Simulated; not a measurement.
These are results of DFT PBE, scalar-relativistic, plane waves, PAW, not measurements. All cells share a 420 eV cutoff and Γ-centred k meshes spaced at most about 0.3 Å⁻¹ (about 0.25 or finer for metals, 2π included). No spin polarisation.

The zero of energy is the elements' standard structures at the same level (O₂ as a molecule); no fitted shifts are applied.

Temperature and zero-point effects are left out. The comparison covers the computed candidates alone. These runs have no spin–orbit coupling, which can matter for Te. The reference form of Te is held partly by dispersion forces, which this level lacks.

A search for Ga2Te3O gave 6 distinct relaxed structures. Coordination counts O or Te atoms around Ga (for each partner element, those within 1.25 times its shortest distance or 1.15 times the sum of covalent radii, where it is the nearest in units of that sum or under 1.3; a plus sign parts groups by distance over the sum of covalent radii; the shortest distance is added where it exceeds 1.18 times the sum of covalent radii). Cells relaxed within their symmetry can be saddle points.

Question: Which structure of Ga2Te3O came out lowest?

Answer: The one with space group P-3m1 (No. 164), reached from: Li3GdBi2 type (P-3m1). It has a = 3.974 Å, c = 10.063 Å, 22.9 Å³/atom, no gap on the mesh. Ga is surrounded by 3 O at 2.49 Å, 3 Ga at 3.01 Å and 3 Te at 3.04 Å; Te on a site of symmetry -3m has 6 Te at 3.09 Å; Te on a site of symmetry 3m has 3 Ga at 3.04 Å and 3 Te at 3.09 Å; O is surrounded by 6 Ga at 2.49 Å. Its energy over the elements is −0.11 eV/atom. It lies below the elements, which doesn't yet make it stable against other compounds or structures. An observed structure of this formula, if there is one, may be missing.

```cif
data_structure
_symmetry_space_group_name_H-M 'P-3m1'
_symmetry_Int_Tables_number 164
_cell_length_a 3.9737
_cell_length_b 3.9737
_cell_length_c 10.0634
_cell_angle_alpha 90.000
_cell_angle_beta 90.000
_cell_angle_gamma 120.000
_cell_volume 137.61
loop_
_atom_site_label
_atom_site_type_symbol
_atom_site_symmetry_multiplicity
_atom_site_Wyckoff_symbol
_atom_site_fract_x
_atom_site_fract_y
_atom_site_fract_z
_atom_site_occupancy
Ga1 Ga 2 d 0.66667 0.33333 0.09687 1
Te1 Te 1 b 0.00000 0.00000 0.50000 1
Te2 Te 2 d 0.66667 0.33333 0.70566 1
O1 O 1 a 0.00000 0.00000 0.00000 1
```

Question: How much higher is the P6mm structure with 30.8 Å³/atom and coordination Ga 3+3 from 3.1 Å (reached from: NaSn2Pd3 type (P6mm))?

Answer: 0.50 eV/atom. It has no gap on its mesh. It holds Te–Te nets (shortest 3.01 Å).

Question: How much higher is the Cmmm structure with 34.8 Å³/atom and coordination Ga 4 from 3.1 Å (reached from: random cell)?

Answer: 131 meV/atom. It has no gap on its mesh. It holds Te–Te pairs (shortest 2.81 Å).

Some candidate types were left out of the draw beforehand, so a known form may be missing.
